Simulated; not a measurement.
Runs of the program on AlRu. The structure is tetragonal, space group P4/mmm (No. 123). The conventional cell has a = 2.851 Å, b = 2.851 Å, c = 3.866 Å, α = 90.00°, β = 90.00°, γ = 90.00°. Al (site symmetry 4/mmm) has 8 Ru at 2.79 Å and 4 Al at 2.85 Å as nearest neighbours. Ru (site symmetry 4/mmm) is surrounded by 8 Al at 2.79 Å and 4 Ru at 2.85 Å. The cell was built by a generator and needn't be a form met in nature.

```csv
task,level,cell,cutoff (eV),points for each segment of the path,gap on the mesh (eV),pressure (GPa),relaxed volume (Å³/atom)
single point,B3LYP,as given,420,-,none,-17.2,-
relaxation of cell and atoms,HSEsol,relaxed,420,-,none,0.0,12.89
single point,PBEsol0,as given,420,-,none,(b),-
single point,r2SCAN50,as given,500,-,none,-30.0,-
relaxation of cell and atoms,HF,relaxed,420,-,none,0.0,13.36
relaxation of cell and atoms,PBEsol0,relaxed,420,-,none,0.0,12.87
band structure,HSE03,as given,420,4,none,(a),-
single point,r2SCAN0,as given,500,-,none,-25.5,-
single point,PBE0,as given,420,-,none,-22.9,-
single point,r2SCANh,as given,500,-,none,-22.8,-
relaxation of cell and atoms,PBE0,relaxed,420,-,none,0.0,13.11
relaxation of cell and atoms,HSE03,relaxed,420,-,none,0.0,13.14
```

Alike in all rows: potentials or basis built-in PAW; no spin polarisation; k mesh 5 × 5 × 4; smearing fermi-dirac 0.05 eV; the mesh is coarse, so values aren't converged.

**Question.** Fill in the values left out.

**Answer.** (a) -22.1; (b) -26.1.

Caveats: all runs use coarse meshes; the PAW data sets come from PBE, with cores solved anew for the run's functional, which leaves a small shift of forces and pressure; the thresholds are loose for stress (some runs); so large a pressure means that the cell lies far from this level's equilibrium, or that cutoff or potentials fall short (some runs); the plane-wave basis is chosen anew once the cell has moved, so the energies of steps on either side of that aren't comparable (some runs); the volume moved by over 15 % (some runs); the pressure on the cell as given is tens of GPa (some runs).

A k mesh can miss the band edges, and the runs leave out spin-orbit coupling on Ru.

A gap of «none» marks a metal or a gap under the smearing width.

Cost: 12 timed runs behind this (inputs of 2 atoms) took 7.1 to 73 s of wall time each (median 15 s), on one NVIDIA H100 GPU, with 2 threads of AMD EPYC 7R13 (Zen 3). Among them: r2SCAN0 single point, 7.1 s; r2SCANh single point, 7.7 s; B3LYP single point, 10 s; HSEsol cell relaxation, 36 s; HF cell relaxation, 71 s; HSE03 cell relaxation, 73 s. Each time covers all that its run computed. The hosts were shared with other jobs. The program was a development build.
